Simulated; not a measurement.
Ti, all-electron reference calculation

System: elemental Ti in the bcc lattice (two-atom cell), strained and with atoms displaced.

PBE on LAPW, all electrons: scalar relativity, no spin–orbit coupling, point nucleus. Coarse mesh: 2×2×2 (half-step shift), σ = 0.15 eV (Fermi–Dirac). For a metal, stress, forces and moments on so few k-points can be far from the converged ones. Spin-restricted. Atoms are numbered as listed.

Lattice vectors (Å):
```
 3.3887  0.1080  0.0025
 0.1080  3.3641 -0.0116
 0.0025 -0.0116  3.3868
```

```tsv
atom	x	y	z (fractional)
Ti1	0.4376	0.3444	0.9519
Ti2	0.9647	0.8061	0.4056
```

Question: Predict the output of the run.

Answer: 
Forces in eV/Å:
```
Ti1   0.380 -0.400 -0.362
Ti2  -0.380  0.400  0.362
```

Stress tensor (GPa, compression positive):
```
-2.77 -4.84 -1.06
-4.84 -2.60  1.70
-1.06  1.70 -3.17
```

| Property | Result |
| --- | --- |
| All-electron free energy E − TS (its zero hangs on the relativistic scheme and nucleus) | -46466.010 eV |
| Pressure | -2.85 GPa |
| Largest force | 0.660 eV/Å |

Question: The same cell and mesh under PBE (spin-polarised): what changes? Collinear spin, started from moments of 2, 2 μB in the order of the atoms; one start, so the state needn't be the lowest.

Answer: Relative to PBE without spin, the pressure rises by 0.90 GPa to -1.95 GPa, and the forces move by 0.716 eV/Å (r.m.s. over the atoms). The free energy goes down by 146.9 meV an atom. The total moment is 3.76 μB and the absolute moment is 3.76 μB.

```json
{"atom": "Ti1", "Fx (eV/Å)": "0.571", "Fy (eV/Å)": "-0.773", "Fz (eV/Å)": "-0.943"}
{"atom": "Ti2", "Fx (eV/Å)": "-0.571", "Fy (eV/Å)": "0.773", "Fz (eV/Å)": "0.943"}
```
